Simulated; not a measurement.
**What a trial cell of AlAs relaxes into**

All numbers below come from an electronic-structure code, DFT PBE, scalar-relativistic, plane waves, PAW. Cutoff 420 eV, Γ-centred k mesh, Gaussian smearing, no spin polarisation in the final step.

The start puts AlAs on the tungsten carbide structure type (P-6m2, No. 187), with Al in place of W, As in place of C, at a guessed volume.

```
Al As
1.0
     3.72012    0.00000    0.00000
    -1.86006    3.22172    0.00000
     0.00000    0.00000    3.62841
Al As
1 1
Direct
  0.00000 0.00000 0.00000
  0.66667 0.33333 0.50000
```

Cell and atoms relax at zero pressure; the relaxation can't lower the symmetry of the start. After a coarse first stage the cell is made exact in the group found at 0.06 Å.

Formation energies are uncorrected and refer to the elements' standard structures at the same level.

(1) Describe the relaxed structure.

(2) What are its volume, energy, density and gap?

Results:

(1) It keeps P-6m2 (No. 187). The result has the tungsten carbide structure. Conventional cell: a = 3.730 Å, c = 3.233 Å. Around Al lie 6 As at 2.69 Å; around As lie 6 Al at 2.69 Å.

```
Al As
1.0
     3.72959    0.00000    0.00000
    -1.86480    3.22992    0.00000
     0.00000    0.00000    3.23268
Al As
1 1
Direct
  0.00000 0.00000 0.00000
  0.66667 0.33333 0.50000
```

(2) The volume per atom is 19.47 Å³ and the density is 4.35 g/cm³. The energy over the elements is -0.05 eV/atom and the gap on the 18×18×16 mesh is 0 eV (a metal).

The final run used a 18×18×16 mesh on its 2-atom cell and 0.10 eV smearing. For metals, differences of a few meV/atom aren't resolved. Symmetry constrained the relaxation, so the result can be a saddle point. The steps took roughly 50 core-seconds in all.

Cost: 3 runs of about 0.84 core-minutes in all, on Intel Xeon 6975P-C (Granite Rapids) (shared hosts).